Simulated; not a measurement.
An ordered 8-atom cell of Sc3InN4 on the wurtzite lattice (it has left that coordination), 8 atoms and 66 valence electrons in a cell of about 110 Å³, was run 7 times, each time on 4 threads of Arm Neoverse V2 (shared host). The times are single readings and vary with the host's load.

```tsv
run	k mesh	irreducible k	cutoff (eV)	plane waves	bands	SCF iterations	wall time	peak host memory (GiB)
relaxation, PBE	6×6×4	47	420	2175	41	95	64 s	0.6
relaxation, r2SCAN	6×6×6	68	500	2785	41	29	?	?
bands, PBE	8×8×8	150	420	2175	39	8	?	?
single point, r2SCAN	8×8×8	150	500	2785	39	8	30 s	1.1
single point, HSE06	4×4×4	24	420	2175	39	19	2.1 min	2.6
single point, PBE+SOC	8×8×8	150	420	2175	78	11	?	?
single point, PBE0	4×4×4	24	420	2175	39	19	2.1 min	2.6
```

**Question.** Estimate the missing times and memories.

**Answer.**

| run | wall time | peak host memory (GiB) |
| --- | --- | --- |
| relaxation, r2SCAN | 56 s | 0.96 |
| bands, PBE | 19 s | 0.82 |
| single point, PBE+SOC | 2.6 min | 2.5 |

Only the levels marked +SOC include spin-orbit coupling.
